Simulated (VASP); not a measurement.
Set up this calculation in VASP 6.6.1, as the native input.

- Task: single point
- Functional: PBE
- Dispersion: D3(BJ)
- Potentials or basis: VASP PAW PBE potentials, release 64 (C, W_sv)
- Cutoff: 520 eV
- k mesh: 15 × 15 × 1
- Occupations: methfessel-paxton, width 0.1 eV
- Spin: no spin polarisation
- Dipole correction: yes
- Further INCAR settings: ALGO = Fast; EDIFF = 1e-06; NBANDS = 38

The structure of W3C4 lies in POSCAR:

```
W3C4
1.0
    1.4602435473      2.5292160153      0.0000000000
   -2.9204870946      0.0000000000      0.0000000000
    0.0000000000      0.0000000000     29.3328597884
C W
4 3
Direct
    0.6666666667      0.3333333333      0.2045487567
    0.6666666667      0.3333333333      0.2935517191
    0.6666666667      0.3333333333      0.3884533677
    0.6666666667      0.3333333333      0.4803453939
    0.0000000000      0.0000000000      0.2418923462
    0.0000000000      0.0000000000      0.3410300747
    0.0000000000      0.0000000000      0.4393195672
```

The cell was built by a generator and needn't be a form met in nature.

These files were run (other wordings do the same):

INCAR

```
  PREC = Accurate
  ENCUT = 520
  EDIFF = 1E-6
  ISMEAR = 1
  SIGMA = 0.1
  LREAL = F
  LASPH = T
  NELM = 100
  ALGO = Fast
  ISIF = 2
  LWAVE = F
  LCHARG = F
  LDIPOL = T
  IDIPOL = 3
  DIPOL = 0.5 0.5 0.341
  GGA = PE
  IVDW = 12
  NBANDS = 38
```

KPOINTS

```
Automatic mesh
0
Gamma
  15 15 1
```

Potentials or basis: VASP PAW PBE potentials, release 64 (C, W_sv).

Command:

```bash
$ cat potpaw_PBE.64/C/POTCAR potpaw_PBE.64/W_sv/POTCAR > POTCAR
$ mpirun -np 1 vasp_std > vasp.out
```

Results of the run:

| Quantity | Value |
| --- | --- |
| Largest force | 2.218 eV/Å |
| Band gap on the k mesh | none (metal or under the smearing width) |
| Dispersion energy per atom | -0.330 eV |

Run time: 7 min on 1 thread of Intel(R) Xeon(R) Platinum 8488C (Sapphire Rapids), with other jobs on the host, peak memory 0.46 GiB.
